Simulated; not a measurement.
All numbers below come from DFT PBE, scalar-relativistic, plane waves, PAW. Settings: cutoff 420 eV, Γ-centred meshes spaced at most about 0.3 Å⁻¹, and about 0.25 Å⁻¹ or finer for metals (2π included), Gaussian smearing. No spin polarisation.

Temperature and zero-point effects are left out.

Question: Which of these relaxed structures of Sb3Pb is the lowest in energy?
A.

```xyz
8
Lattice="6.7701 0.0000 0.0000 -3.3850 5.8631 0.0000 0.0000 0.0000 5.8224" Properties=species:S:1:pos:R:3 pbc="T T T"
Sb    1.6396    0.9466    4.3668
Sb    5.1305    0.9466    4.3668
Sb    3.3850    3.9699    4.3668
Sb    1.7455    4.9165    1.4556
Sb   -1.7455    4.9165    1.4556
Sb    0.0000    1.8932    1.4556
Pb    3.3850    1.9544    1.4556
Pb    0.0000    3.9087    4.3668
```

B.

```xyz
4
Lattice="-3.1498 3.1498 3.1498 3.1498 -3.1498 3.1498 3.1498 3.1498 -3.1498" Properties=species:S:1:pos:R:3 pbc="T T T"
Sb    3.1498    0.0000    0.0000
Sb    0.0000    3.1498    0.0000
Sb    0.0000    0.0000    3.1498
Pb    0.0000    0.0000    0.0000
```

C.

```xyz
4
Lattice="-2.2961 2.2961 5.5392 2.2961 -2.2961 5.5392 2.2961 2.2961 -5.5392" Properties=species:S:1:pos:R:3 pbc="T T T"
Sb    0.0000    0.0000    5.5392
Sb    2.2961    0.0000    2.7696
Sb    0.0000    2.2961    2.7696
Pb    0.0000    0.0000    0.0000
```

Answer: B. The next of these, A, lies 118 meV/atom higher. Forms: B Im-3m; A Ni3Sn (D0_19) type, P6_3/mmc; C TiAl3 (D0_22) type, I4/mmm. Counting Sb atoms around Pb (those within 1.25 times the shortest such distance or 1.15 times the sum of covalent radii; a plus sign parts nearer from farther groups; the shortest distance is added where it is long for a bond): B has Pb 6; A has Pb 12 from 3.4 Å; C has Pb 4+8. Origin: A, reached from a Materials Project cell; B and C, invented. Even the lowest of the cells shown lies +0.06 eV/atom against the elements.

Spin–orbit coupling, which can matter for Pb and Sb, is left out. Cells relaxed within their symmetry can be saddle points. Some structure types and database cells were kept out of the candidates from the start, so a known form may be missing.
